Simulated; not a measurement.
Structure optimisation: tin, A15

All numbers below come from an electronic-structure code, DFT, BLYP, plane waves (420 eV) with PAW, scalar-relativistic. (PAW data from PBE, frozen cores regenerated.)

k-point mesh 4×4×4, Fermi-Dirac smearing 0.1 eV, no spin polarisation. Cell and atoms relax.

Starting structure:

```
CELL_PARAMETERS angstrom
6.07570 0.00000 0.00000
0.00000 6.07570 0.00000
0.00000 0.00000 6.07570
ATOMIC_POSITIONS crystal
Sn 0.00000 0.00000 0.00000
Sn 0.50000 0.50000 0.50000
Sn 0.25000 0.00000 0.50000
Sn 0.75000 0.00000 0.50000
Sn 0.50000 0.25000 0.00000
Sn 0.50000 0.75000 0.00000
Sn 0.00000 0.50000 0.25000
Sn 0.00000 0.50000 0.75000
```

Q: The pressure at the start is 5.6 GPa. By how much does the volume change?

A: From 28.03 to 31.92 Å³ per atom, 13.9 %. The final cell has a = 6.344 Å.

Q: How much energy does the relaxation gain?

A: 60.5 meV per atom.

The BLYP relaxation behind this (8 atoms in its input) took 13 s on 4 threads of Arm Neoverse V1, with a peak memory of 0.75 GiB. The host was shared, so the time is rough. The program was a development build.
